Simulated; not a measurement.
**TaNO at a changed volume: 17O NMR of the central transition**

Cell: a structure deposited in the COD, relaxed with PBE at fixed cell and then changed (volume scaled by 0.96).

```cif
data_TaNO
_symmetry_space_group_name_H-M 'P2_1/c'
_symmetry_Int_Tables_number 14
_cell_length_a 4.9226
_cell_length_b 4.9817
_cell_length_c 5.1297
_cell_angle_alpha 90.000
_cell_angle_beta 99.800
_cell_angle_gamma 90.000
loop_
_atom_site_label
_atom_site_type_symbol
_atom_site_symmetry_multiplicity
_atom_site_Wyckoff_symbol
_atom_site_fract_x
_atom_site_fract_y
_atom_site_fract_z
Ta Ta 4 e 0.2938 0.0457 0.2159
N N 4 e 0.4429 0.7559 0.4798
O O 4 e 0.0621 0.3258 0.3467
```

One atom of each set is listed.

Level of theory: DFT, PBE, plane waves and PAW (field gradients read without the response of the frozen cores, which leaves them typically 4 to 6 % off), scalar-relativistic, 420 eV cutoff, Γ-centred 4×4×4 k-points, Fermi–Dirac smearing 0.02 eV.

17O has I = 5/2 and Q = -25.58 mb (Pyykkö 2018); at 28.2 T its Larmor frequency is ν₀ = 162.8 MHz. Only the quadrupole interaction is simulated: positions count from each site's isotropic chemical shift, and J coupling is left out, as are shift anisotropy and dipolar coupling, which fast spinning averages.

(1) Give C_Q, η, the quadrupolar product P_Q = |C_Q|(1 + η²/3)^½, the second-order isotropic shift and the breadth of the pattern (fast magic-angle spinning) for each O site.

Results:

(1) 

| site | first shell | C_Q (MHz) | η | P_Q (MHz) | δ_QIS (ppm) | breadth (kHz) |
| --- | --- | --- | --- | --- | --- | --- |
| O | 3 Ta at 1.99–2.14 Å | 1.68 | 0.89 | 1.89 | -0.807 | 0.294 |

δ_QIS = −(ν_Q²/30ν₀²)[I(I+1) − 3/4](1 + η²/3) × 10⁶ ppm with ν_Q = 3|C_Q|/[2I(2I−1)]; it falls as 1/B₀² in ppm, and the breadth as 1/B₀ in kHz.

Without spin–orbit coupling the gradients at and beside Ta can be off by some per cent, at some sites by more. At this changed cell the PBE pressure is 16 GPa. The atoms aren't relaxed in the changed cell (largest force 0.3 eV/Å).

Hardware: 1 thread of Intel Xeon Platinum 8375C CPU @ 2.90GHz (Ice Lake) (x86_64; 8 cores open to the job, memory cap 3.0 GiB, no GPU), a shared host with a load of 0.7 a core. Wall time 14 s, CPU time 14 s, peak memory 0.54 GiB.
